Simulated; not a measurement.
# CsCa₂Ta₃O₁₀ — O-17 NMR of the central transition

Cell: a structure deposited in the COD, ions relaxed with PBE at fixed cell.

Space group P4/mmm (No. 123); a = 3.8659, c = 15.2538 Å.

```
site  Wyckoff  site symmetry       x       y       z
  Cs       1d          4/mmm  0.5000  0.5000  0.5000
  Ca       2h            4mm  0.5000  0.5000  0.1488
 Ta4       1a          4/mmm  0.0000  0.0000  0.0000
 Ta5       2g            4mm  0.0000  0.0000  0.2814
  O7       4i           2mm.  0.0000  0.5000  0.2520
 O11       2g            4mm  0.0000  0.0000  0.1288
 O13       2g            4mm  0.0000  0.0000  0.3986
 O15       2f           mmm.  0.0000  0.5000  0.0000
```

One atom of each set is listed.

Method: Kohn–Sham DFT, r2SCAN, plane waves and PAW (field gradients read without the response of the frozen cores, which leaves them typically 4 to 6 % off), scalar-relativistic, 500 eV cutoff, Γ-centred 5×5×2 k-points, Fermi–Dirac smearing 0.02 eV.

O-17 has I = 5/2 and Q = -25.58 mb (Pyykkö 2018); at 11.7 T its Larmor frequency is ν₀ = 67.6 MHz. Only the quadrupole interaction is simulated: positions count from each site's isotropic chemical shift, and J coupling is left out, as are shift anisotropy and dipolar coupling, which fast spinning averages.

(1) What does the O-17 spectrum (fast magic-angle spinning) show for each site?

Results:

(1) 

```json
{"site": "O7", "first shell": "2 Ta at 1.98 Å, angle 154°; also 2 Ca at 2.49 Å", "C_Q (MHz)": "-1.87", "η": "0.88", "P_Q (MHz)": "2.10", "δ_QIS (ppm)": "-5.80", "breadth (kHz)": "0.878"}
{"site": "O11", "first shell": "2 Ta at 1.96–2.33 Å, angle 180°; also 4 Ca at 2.75 Å", "C_Q (MHz)": "0.088", "η": "0.00", "P_Q (MHz)": "0.088", "δ_QIS (ppm)": "-0.0101", "breadth (kHz)": "0.00146"}
{"site": "O13", "first shell": "1 Ta at 1.79 Å; also 4 Cs at 3.14 Å", "C_Q (MHz)": "2.48", "η": "0.00", "P_Q (MHz)": "2.48", "δ_QIS (ppm)": "-8.11", "breadth (kHz)": "1.17"}
{"site": "O15", "first shell": "2 Ta at 1.93 Å, angle 180°; also 4 Ca at 2.98 Å", "C_Q (MHz)": "-0.377", "η": "0.67", "P_Q (MHz)": "0.404", "δ_QIS (ppm)": "-0.215", "breadth (kHz)": "0.0335"}
```

δ_QIS = −(ν_Q²/30ν₀²)[I(I+1) − 3/4](1 + η²/3) × 10⁶ ppm with ν_Q = 3|C_Q|/[2I(2I−1)]; it falls as 1/B₀² in ppm, and the breadth as 1/B₀ in kHz.

An axis of threefold or higher order runs through O11 and O13, so V_zz lies along it and η is zero.

The largest force is 0.6 eV/Å, so the atoms aren't at the calculated equilibrium and relaxing them would move these values. Without spin–orbit coupling the gradients at and beside Ta can be off by some per cent, at some sites by more. The database entry as given showed forces above 3 eV/Å or a pressure above 30 GPa, though relaxing it moves no atom far.

Timing: the run behind this (16 atoms in its input) took 26 s of wall time on one thread of Intel Xeon 6975P-C (Granite Rapids), with a peak memory of 1 GiB. Launch command: `dft run input.yaml --threads 1 --pin off --max-ram 3072MiB --backend cpu --events-out ev --progress --plain --runs-dir out`. The host was shared, so the time is rough. The program was a development build.
